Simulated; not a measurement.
An input:

```yaml
crystal:
  lattice:
    - [14.0, 0.0, 0.0]
    - [0.0, 14.4, 0.0]
    - [0.0, 0.0, 14.8]
  atoms:
    - { symbol: V, position: [0.5, 0.5, 0.5], spin: 1.0 }
  symmetry: { detect: false, time_reversal: true }
hamiltonian:
  xc: rpbe
  pseudopotentials:
    kind: paw
    paw:
      V: "pseudopotentials/V.paw"
basis:
  ecutwfc: 420
  fft_grid_basis: typed
kpoints:
  mp_grid: { grid: [1, 1, 1], shift: [0, 0, 0] }
magnetization:
  spin_polarized: true
scf:
  occupations: { method: fermi_dirac, width: 0.01 }
```

Terminal output

```
Engine: dft, aarch64-unknown-linux-gnu
Pseudopotentials: kind: paw
Pseudopotential: V, paw, valence charge 13, recommended cutoff 420 eV (normal) 
Functional definition: RPBE
  parameter kappa = 0.804
  parameter beta = 0.06672455060314922
  exchange = rpbe_x(kappa = kappa, mu = beta*pi^2/3)
  correlation = pbe_c(beta = beta)
Crystal: 1 atoms, lattice volume = 2983.680 Å³
Basis set: ecut = 420 eV, 58327 PW (Γ)
Bands: 11, of which v1, the nominal top of the filled ones, is band 7 counted from 1 (6 counted from 0)
Symmetry: 1 space group operations
k-points: 1
Non-local potential: V, projectors of the file, l = 0: 3, l = 1: 2, l = 2: 3, l = 3: 1
PAW form: soft (Blöchl's): semilocal exchange-correlation on the pseudo side does not see the compensation charge
PAW frozen core: V, regenerated for the run's functional, and the local potential with it (the file was generated under x = pbe(κ = 0.804, μ = 0.2195149727645171), c = pbe(β = 0.06672455060314922))
PAW one-centre angular grid: V, 590 points (default); XC on 64 Gauss nodes
Initial density: superposition of atomic densities (neutral atoms: chi_scale 0, normalization atom)
Starting moments: Σ|m| = 1 μB on 1 of 1 site
Initial wavefunctions: pseudopotential atomic-orbital guess
Functional: x = rpbe, c = pbe(β = 0.06672455060314922)
SCF iter   1: F=—  HF=-2911.710562 eV  |F-HF|=—  |Δ(HF+E_count)|=         —  Δρ=1.86e-2 (↑1.86e-2 ↓1.09e-2)  dr2=2.57e0  dr2_m=5.92e0  M=4.642 μB ∫|m|=4.647 μB  β_m=0.30  ethr=3.10e-3  ⟨swp⟩=6.0  Hψ=161  notcnv=0
Mixer restart at iter 1: flushing history
spin=Collinear: Resta preconditioning applied to the charge; magnetization (m = ρ↑ − ρ↓) channel mixes plain (no charge-response kernel on spin).
SCF iter   2: F=—  HF=-2911.627804 eV  |F-HF|=—  |Δ(HF+E_count)|=   8.28e-2  Δρ=7.90e-3 (↑7.76e-3 ↓7.90e-3)  dr2=2.94e-2  dr2_m=1.67e0  M=4.208 μB ∫|m|=4.212 μB  β_m=0.41  ethr=3.10e-3  ⟨swp⟩=3.0  Hψ=74  notcnv=0  defer=1
SCF iter   3: F=—  HF=-2911.588775 eV  |F-HF|=—  |Δ(HF+E_count)|=   3.90e-2  Δρ=8.98e-3 (↑8.98e-3 ↓3.66e-3)  dr2=1.33e0  dr2_m=1.07e0  M=5.000 μB ∫|m|=5.004 μB  β_m=0.41  ethr=2.26e-4  ⟨swp⟩=3.5  Hψ=62  notcnv=0  defer=1
SCF iter   4: F=—  HF=-2911.805374 eV  |F-HF|=—  |Δ(HF+E_count)|=   2.17e-1  Δρ=6.84e-4 (↑6.84e-4 ↓4.50e-4)  dr2=2.06e-2  dr2_m=7.15e-3  M=5.000 μB ∫|m|=5.004 μB  β_m=0.70  ethr=2.26e-4  ⟨swp⟩=5.5  Hψ=79  notcnv=0  defer=1
SCF iter   5: F=—  HF=-2912.025135 eV  |F-HF|=—  |Δ(HF+E_count)|=         —  Δρ=2.97e-3 (↑2.97e-3 ↓9.75e-5)  dr2=6.06e-2  dr2_m=6.12e-2  M=5.000 μB ∫|m|=5.004 μB  β_m=1.00  ethr=1.58e-4  ⟨swp⟩=4.5  Hψ=78  notcnv=0  κ⁻¹=1.1e-4(r=3)
SCF iter   6: F=—  HF=-2911.949764 eV  |F-HF|=—  |Δ(HF+E_count)|=   7.54e-2  Δρ=2.17e-4 (↑2.17e-4 ↓9.09e-5)  dr2=9.79e-4  dr2_m=5.48e-4  M=5.000 μB ∫|m|=5.004 μB  β_m=0.70  ethr=3.85e-4  ⟨swp⟩=3.0  Hψ=52  notcnv=0
...
iter 1 solved again at ethr=1.66e-5 eV; its pass at ethr=3.10e-3 eV (dr2=2.16e-3 eV) is discarded
SCF iter   1: F=—  HF=-2911.970118 eV  |F-HF|=—  |Δ(HF+E_count)|=         —  Δρ=3.82e-4 (↑3.82e-4 ↓2.65e-5)  dr2=2.19e-3  dr2_m=1.06e-3  M=5.000 μB ∫|m|=5.006 μB  β_m=0.30  ethr=1.66e-5  ⟨swp⟩=2.5  Hψ=175  notcnv=0
spin=Collinear: Resta preconditioning applied to the charge; magnetization (m = ρ↑ − ρ↓) channel mixes plain (no charge-response kernel on spin).
SCF iter   2: F=—  HF=-2911.970861 eV  |F-HF|=—  |Δ(HF+E_count)|=   7.42e-4  Δρ=3.14e-4 (↑3.14e-4 ↓2.40e-5)  dr2=1.12e-3  dr2_m=7.63e-4  M=5.000 μB ∫|m|=5.006 μB  β_m=0.64  ethr=1.66e-5  ⟨swp⟩=4.0  Hψ=52  notcnv=0
SCF iter   3: F=—  HF=-2911.972867 eV  |F-HF|=—  |Δ(HF+E_count)|=   2.01e-3  Δρ=1.99e-4 (↑1.99e-4 ↓3.29e-5)  dr2=6.53e-4  dr2_m=3.13e-4  M=5.000 μB ∫|m|=5.007 μB  β_m=0.78  ethr=8.62e-6  ⟨swp⟩=3.5  Hψ=54  notcnv=0
SCF iter   4: F=—  HF=-2911.973405 eV  |F-HF|=—  |Δ(HF+E_count)|=   5.39e-4  Δρ=1.37e-4 (↑1.37e-4 ↓1.15e-5)  dr2=2.11e-4  dr2_m=1.30e-4  M=5.000 μB ∫|m|=5.007 μB  β_m=0.87  ethr=5.03e-6  ⟨swp⟩=2.5  Hψ=50  notcnv=0
SCF iter   5: F=—  HF=-2911.973138 eV  |F-HF|=—  |Δ(HF+E_count)|=   2.67e-4  Δρ=1.76e-4 (↑1.76e-4 ↓1.08e-5)  dr2=3.55e-4  dr2_m=2.23e-4  M=5.000 μB ∫|m|=5.007 μB  β_m=0.90  ethr=1.62e-6  ⟨swp⟩=3.5  Hψ=59  notcnv=0
SCF iter   6: F=—  HF=-2911.973708 eV  |F-HF|=—  |Δ(HF+E_count)|=   5.70e-4  Δρ=8.23e-5 (↑8.23e-5 ↓1.50e-5)  dr2=7.42e-5  dr2_m=5.87e-5  M=5.000 μB ∫|m|=5.007 μB  β_m=0.76  ethr=1.62e-6  ⟨swp⟩=3.0  Hψ=59  notcnv=0  defer=2
SCF iter   7: F=—  HF=-2911.973900 eV  |F-HF|=—  |Δ(HF+E_count)|=   1.92e-4  Δρ=2.51e-5 (↑2.51e-5 ↓3.56e-6)  dr2=1.08e-5  dr2_m=3.54e-6  M=5.000 μB ∫|m|=5.007 μB  β_m=0.74  ethr=5.71e-7  ⟨swp⟩=3.0  Hψ=50  notcnv=0  defer=2
SCF iter   8: F=—  HF=-2911.973905 eV  |F-HF|=—  |Δ(HF+E_count)|=   5.15e-6  Δρ=1.42e-5 (↑1.42e-5 ↓8.11e-7)  dr2=3.05e-6  dr2_m=1.27e-6  M=5.000 μB ∫|m|=5.007 μB  β_m=0.87  ethr=8.28e-8  ⟨swp⟩=2.0  Hψ=30  notcnv=0  defer=2
SCF iter   9: F=—  HF=-2911.973909 eV  |F-HF|=—  |Δ(HF+E_count)|=   3.73e-6  Δρ=1.29e-6 (↑1.29e-6 ↓2.29e-7)  dr2=2.30e-8  dr2_m=1.24e-8  M=5.000 μB ∫|m|=5.007 μB  β_m=0.93  ethr=2.34e-8  ⟨swp⟩=3.0  Hψ=44  notcnv=0  defer=2
SCF iter  10: F=-2911.973909 eV  HF=-2911.973909 eV  |F-HF|=1.39e-8  |Δ(HF+E_count)|=   1.24e-7  Δρ=5.85e-7 (↑5.85e-7 ↓6.41e-8)  dr2=5.05e-9  dr2_m=2.04e-9  M=5.000 μB ∫|m|=5.007 μB  ethr=1.77e-10  ⟨swp⟩=6.5  Hψ=123  notcnv=0
SCF 2 converged in 10 iterations: F = -2911.973909 eV  dr2 = 5.05e-9
iteration 10: the least curvature of the free energy that was read at this close is 0.001 (0.107 in the run's own bands): near zero (its residual is 0.002), and the free energy falls along no way that was tried (none was if the reading's last walks met no value under 0.05)
The result is that of the SCF that stage 1 started: 0.017 eV lower in free energy than the state whose close was followed first; 19 iterations were spent on what was left
SCF converged after 10 iterations
Magnetization: 5.0000 μB (9.0000 up, 4.0000 down)
Absolute magnetization: 5.0046 μB (∫|ρ↑−ρ↓|, with the PAW one-centre terms)
Spin contamination: 0.0003 ħ² per cell (⟨S²⟩ above its minimum at these occupations)
Per-site moments (μB) at R_I (Å): [(4.999744853744375, 5.775)]
Free energy (F): -2911.973909 eV
Harris-Foulkes:  -2911.973909 eV  (|F-HF|=1.39e-8)
Internal energy: -2911.973817 eV  (E = F + TS)
E sigma→0 (E₀):  -2911.973863 eV
Entropy (-TS):   -0.000093 eV (-0.093 meV/atom)
Fermi energy:    -2.615275 eV
--- Per-component energies (eV) ---
  E_band       = -383.509268
  E_kinetic    = 333.867600
  E_local      = -3127.660377  (includes V_loc(G=0)·N_el)
  E_nonlocal   = -33.376290
  E_hartree    = 1406.120969
  E_xc         = -125.678291
  E_vxc        = -158.192609  (∫ρ·V_xc dr)
  E_paw        = -1125.576542  (= ΣΔE_a)
  E_vpaw       = -210.389993  (= ΣTr[D̂ρ^β])
  E_aug_tail   = 0.000285  (compensation charges beyond the density's cutoff)
  E_ewald      = -239.619320
  E_core_change = -0.051851  (= ΣΔE_core)
  E_smearing   = -0.000093  (= −TS)
  E_closure    = -0.000000  (closes the sum)
  Σ components = -2911.973909   (vs F -2911.973909, Δ=0.00e0)
--- Band table (eV) ---
  k-point 0 ↑: bands = ["-67.1032", "-41.2972", "-40.8716", "-40.8716", "-4.1299", "-3.2737", "-3.2737", "-2.6978", "-2.6978", "-2.5397", "-1.1618"]
  k-point 0 ↓: bands = ["-63.9038", "-38.6552", "-37.3669", "-37.3669", "-1.5803", "-0.6528", "0.1714", "0.1717", "0.1768", "0.5547", "0.5673"]
```

Cost: the run behind this took 1.7 min on 2 threads (processor not recorded). The program was a development build.
